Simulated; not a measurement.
Level of theory: DFT PBE, scalar-relativistic, plane waves, PAW.

Levels along Γ–X–U | K–Γ–L–W–X, in eV from the Fermi level, sorted by energy at each point. Points in fractions of the primitive reciprocal vectors: Γ (0.000 0.000 0.000), X (0.500 0.000 0.500), U (0.625 0.250 0.625), K (0.375 0.375 0.750), L (0.500 0.500 0.500), W (0.500 0.250 0.750).
```
point  k (1/Å, with 2π)  band 43  band 44  band 45  band 46  band 47  band 48  band 49
    Γ             0.000    -1.40    -1.40     0.08     0.08     0.08     0.18     0.18
    -             0.114    -1.32    -1.16    -0.28    -0.28    -0.05    -0.02     0.20
    -             0.228    -1.23    -0.96    -0.70    -0.70    -0.39    -0.36     0.30
    -             0.343    -1.58    -1.23    -1.10    -1.10    -0.62    -0.01     0.51
    -             0.457    -1.97    -1.45    -1.45    -1.34    -0.68     0.36     0.79
    -             0.571    -1.96    -1.70    -1.70    -1.51    -0.52     0.52     0.98
    -             0.685    -1.91    -1.83    -1.83    -1.68    -0.21     0.42     1.07
    X             0.799    -1.87    -1.87    -1.81    -1.81     0.15     0.15     1.12
    -             0.840    -1.92    -1.87    -1.81    -1.76     0.14     0.16     1.11
    -             0.880    -1.98    -1.89    -1.80    -1.70     0.10     0.20     1.10
    -             0.920    -2.04    -1.93    -1.78    -1.63     0.05     0.26     1.08
    -             0.961    -2.10    -1.97    -1.76    -1.56    -0.02     0.34     1.07
    -             1.001    -2.15    -2.03    -1.74    -1.48    -0.09     0.44     1.05
    -             1.041    -2.19    -2.10    -1.71    -1.41    -0.17     0.54     1.03
    U             1.082    -2.23    -2.19    -1.68    -1.33    -0.25     0.64     1.02
    K             1.082    -2.23    -2.19    -1.68    -1.33    -0.25     0.64     1.02
    -             1.203    -2.29    -2.25    -1.59    -1.07    -0.47     0.83     0.99
    -             1.324    -2.22    -1.98    -1.50    -0.82    -0.66     0.77     0.98
    -             1.445    -2.06    -1.57    -1.35    -0.81    -0.64     0.49     0.89
    -             1.566    -1.95    -1.17    -1.08    -0.79    -0.58     0.09     0.55
    -             1.687    -1.54    -0.77    -0.71    -0.70    -0.49    -0.25     0.27
    -             1.808    -1.30    -1.17    -0.29    -0.28    -0.10    -0.05     0.19
    Γ             1.929    -1.40    -1.40     0.08     0.08     0.08     0.18     0.18
    -             2.028    -1.28    -1.28    -0.20    -0.20    -0.08     0.07     0.18
    -             2.127    -1.16    -1.16    -0.68    -0.37    -0.37    -0.15     0.18
    -             2.226    -1.45    -1.33    -1.33    -0.25    -0.17    -0.17     0.18
    -             2.325    -2.00    -1.53    -1.53    -0.20     0.09     0.09     0.18
    -             2.424    -2.04    -1.62    -1.62    -0.02     0.16     0.16     0.18
    -             2.523    -2.06    -1.64    -1.64     0.12     0.12     0.18     0.21
    L             2.622    -2.07    -1.64    -1.64     0.10     0.10     0.18     0.33
    -             2.702    -2.08    -1.65    -1.64    -0.08     0.16     0.22     0.33
    -             2.783    -2.11    -1.71    -1.64    -0.36     0.01     0.32     0.51
    -             2.864    -2.13    -1.83    -1.63    -0.66    -0.17     0.50     0.69
    -             2.944    -2.15    -2.08    -1.61    -0.89    -0.28     0.60     0.86
    -             3.025    -2.22    -2.15    -1.58    -1.07    -0.26     0.51     1.02
    -             3.106    -2.27    -2.17    -1.51    -1.24    -0.13     0.31     1.14
    W             3.187    -2.21    -2.21    -1.39    -1.39     0.07     0.07     1.19
    -             3.244    -2.20    -2.20    -1.42    -1.42     0.09     0.09     1.18
    -             3.301    -2.17    -2.17    -1.47    -1.47     0.11     0.11     1.17
    -             3.358    -2.12    -2.12    -1.55    -1.55     0.13     0.13     1.15
    -             3.415    -2.06    -2.06    -1.62    -1.62     0.15     0.15     1.14
    -             3.472    -1.99    -1.99    -1.70    -1.70     0.15     0.15     1.13
    -             3.529    -1.92    -1.92    -1.76    -1.76     0.15     0.15     1.12
    X             3.586    -1.87    -1.87    -1.81    -1.81     0.15     0.15     1.12
```

The cell has space group Fd-3m, 6 atoms and 94 electrons in the valence of the PAW potentials, and holds 2 elements, among them La; it is relaxed at this level.

Cutoff 420 eV, k mesh 8×8×8. No spin polarisation.

Which material gives these bands?

LaPt$_{2}$, conventional cell a = 7.862 Å (cubic). Other compounds weren't ruled out.

Spin-orbit coupling is left out, which matters for the bands of heavy elements.

The cell was reached from a generator's guess, though it ends in a space group that the part of the Crystallography Open Database at hand lists for this formula.

Wall-clock times with 6 atoms in the input, where recorded: PBE cell relaxation (2 runs), 22 to 53 s each; PBE single point, 1.7 min. They ran on one thread of AMD EPYC 7R43 (Zen 3). Launch command: `dft run input.yaml --threads 1 --pin off --max-ram 2560MiB --backend cpu --events-out ev --progress --plain --runs-dir out`. This isn't a like-for-like benchmark. The hosts were shared, and the program was a development build.
